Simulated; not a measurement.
A crystal relaxed with r2SCAN in a PAW code has space group P-4m2 (No. 115) and a = 3.496 Å, c = 10.359 Å.

| atom | site | x | y | z |
| --- | --- | --- | --- | --- |
| Xx | 2g | 0.5000 | 0.0000 | 0.8947 |
| P | 1b | 0.5000 | 0.5000 | 0.0000 |
| P | 2e | 0.0000 | 0.0000 | 0.2101 |
| Al | 2g | 0.5000 | 0.0000 | 0.3565 |
| P | 1c | 0.5000 | 0.5000 | 0.5000 |

With r2SCAN the gap is 0.84 eV and direct, at Γ. HSE06 gives an indirect gap of 1.34 eV, from Γ to M; the least direct gap is 1.36 eV at Γ. Least and direct gap differ so little that the kind isn't settled. The lowest empty level at Γ lies only 20 meV higher, so the place of the conduction bottom isn't settled. Meshes: r2SCAN 8×8×4, HSE06 4×4×2. r2SCAN's ε∞ is 8.8 along x and y, 8.7 along z.

Task: Which element is Xx?
A. B
B. In
C. Tl
D. Ga

Result: A. Xx is B: AlBP2, ordered on the zincblende lattice (P-4m2) with 8 atoms a cell. Around B lie 4 P at 2.06 Å; around P lie 4 B at 2.06 Å; around P lie 2 B at 2.06 Å and 2 Al at 2.31 Å; around Al lie 4 P at 2.29–2.31 Å; around P lie 4 Al at 2.29 Å.

Note: simulated data, non-magnetic, for a generated structure that need not be the stable one.

The meshes of the hybrids are coarse, so their gaps aren't converged to the digits shown.

Timing: 7 timed runs behind this (inputs of 8 atoms) needed 8 to 84 s of wall time each (median 25 s), on 4 threads of Arm Neoverse V1. Of these: r2SCAN single point, 11 s; r2SCAN relaxation, 14 s; HSE06 single point, 41 s. This isn't a like-for-like benchmark. The hosts were shared with other jobs. The program was a development build.
